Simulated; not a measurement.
## 4 guesses for Sm3O and where they end

Method: DFT PBE, scalar-relativistic, plane waves, PAW, and for the lanthanide a 4f-in-core norm-conserving potential. All cells share a 690 eV cutoff and Γ-centred k meshes spaced at most about 0.3 Å⁻¹ (about 0.25 or finer for metals, 2π included). No spin polarisation in the final relaxations.

Each guess was relaxed in cell and atoms at zero pressure, within the symmetry of its start. These are static total energies at zero pressure. Coordination counts Sm atoms around O (those within 1.25 times the shortest such distance or 1.15 times the sum of covalent radii, 1.27 where that leaves under three; a plus sign parts nearer from farther groups; the shortest distance is added where it exceeds 1.18 times the sum of covalent radii).

| guess | made from | start group | V start (Å³/atom) | end group | V end (Å³/atom) | coordination at the end | gap on mesh (eV) | E over the lowest end (meV/atom) |
| --- | --- | --- | --- | --- | --- | --- | --- | --- |
| 1 | NdAu3 type | Fm-3m | 22.2 | Fm-3m (BiF3 (D0_3)) | 25.4 | O 8+6 from 3.2 Å | 0 | 337 |
| 2 | Pm3Sc type | I4/mmm | 30.6 | I4/mmm | 26.4 | O 4 | 0 | 0 |
| 3 | random cell | P6/mmm | 25.9 | P6/mmm | 26.6 | O 6 | 0 | 158 |
| 4 | Re3Ir type | Pm-3m | 20.7 | ? | ? | ? | ? | ? |

Guess 4 as it starts:

```
Sm O
1.0
     4.35823    0.00000    0.00000
     0.00000    4.35823    0.00000
     0.00000    0.00000    4.35823
Sm O
3 1
Direct
  0.00000 0.50000 0.50000
  0.50000 0.00000 0.50000
  0.50000 0.50000 0.00000
  0.00000 0.00000 0.00000
```

Q: Predict the end of this guess and its energy over the lowest end.

A: It ends in space group Pm-3m (No. 221), with a = 4.575 Å, 23.9 Å³/atom and no gap. It lies 110 meV/atom over the lowest end, above guess 2 and below guess 3. Counting Sm atoms around O, this end has O 12 from 3.2 Å and the lowest (guess 2) has O 4.

```
CELL_PARAMETERS angstrom
4.57541 0.00000 0.00000
0.00000 4.57541 0.00000
0.00000 0.00000 4.57541
ATOMIC_POSITIONS crystal
Sm 0.00000 0.50000 0.50000
Sm 0.50000 0.00000 0.50000
Sm 0.50000 0.50000 0.00000
O 0.00000 0.00000 0.00000
```

The zero of energy is the elements' standard structures at the same level (O₂ as a molecule); no fitted shifts are applied.

Q: Is the lowest end bound against the elements?

A: Yes: its formation energy is −0.05 eV/atom. A negative formation energy is needed for stability but isn't enough: competing phases decide.

In I4/mmm, Pm-3m, P6/mmm, Fm-3m an odd number of valence electrons (the lanthanide is held trivalent, its 4f shell in the core) allows no gap without spin; another valence of the lanthanide, a larger cell or a magnetic state could open one. A magnetic state wasn't ruled out in cells without spin, among them I4/mmm, Pm-3m, P6/mmm, Fm-3m. Cells relaxed within their symmetry can be saddle points. A lower structure may well exist outside this small set. Some candidate types were left out of the draw beforehand, so a known form may be missing.

The lanthanide is trivalent by construction, without f bands, f moments or other valences. The reference runs of the other elements, and any phases without the lanthanide, used 420 eV, which shifts energies against them by under 10 meV/atom. The lanthanide's reference is the lowest of its hcp, dhcp and fcc cells.

Time and hardware: 4 of the runs behind this (PBE cell relaxation; inputs of 4 atoms) took 54 s to 7.4 min of wall time each, on one thread of Intel Xeon at 2.7 GHz. Launch command: `dft run input.yaml --threads 1 --pin off --max-ram 2560MiB --backend cpu --events-out ev --progress --plain --runs-dir out`. The hosts were shared, so the times are rough. The program was a development build.
